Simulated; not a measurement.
Computed with DFT PBE, scalar-relativistic, plane waves, PAW. Settings: cutoff 420 eV, Γ-centred meshes spaced at most about 0.3 Å⁻¹, and about 0.25 Å⁻¹ or finer for metals (2π included), Gaussian smearing. No spin polarisation.

Temperature and zero-point effects are left out.

Question: Order these relaxed structures of Sn₄As by energy, lowest first, with the energy over the lowest of them.
A. Space group I4mm (No. 107), tetragonal, a = 6.990 Å, c = 6.174 Å. Sn has 1 As at 2.89 Å, 4 Sn at 3.01–3.16 Å and 1 As at 3.23 Å; As has 4 Sn at 2.89 Å and 4 Sn at 3.23 Å.
B. Space group F-43m (No. 216), cubic, a = 10.615 Å. Sn is surrounded by 1 As at 2.73 Å and 3 Sn at 3.05 Å; around As lie 4 Sn at 2.73 Å.
C. Space group Im-3m (No. 229), cubic, a = 6.754 Å. Sn is surrounded by 2 As at 2.92 Å and 6 Sn at 3.38 Å; As has 8 Sn at 2.92 Å.

Answer: A (0 meV/atom), C (86 meV/atom), B (564 meV/atom). Counting Sn atoms around As (those within 1.25 times the shortest such distance or 1.15 times the sum of covalent radii; a plus sign parts nearer from farther groups): A has As 4+4; C has As 8; B has As 4. Origin: A, invented, then shaken at random and relaxed again; B and C, invented. Shaken at random and relaxed again, C falls into A, 86 meV/atom lower, so it is a saddle point or a shallow minimum. The lowest form computed isn't among them: it has space group P4/mmm (No. 123), 29.2 Å³/atom and lies 20 meV/atom below the best shown. Even the lowest of the cells shown lies +0.16 eV/atom against the elements.

Cells without such a test can be saddle points. Some candidate types were left out of the draw beforehand, so a known form may be missing.
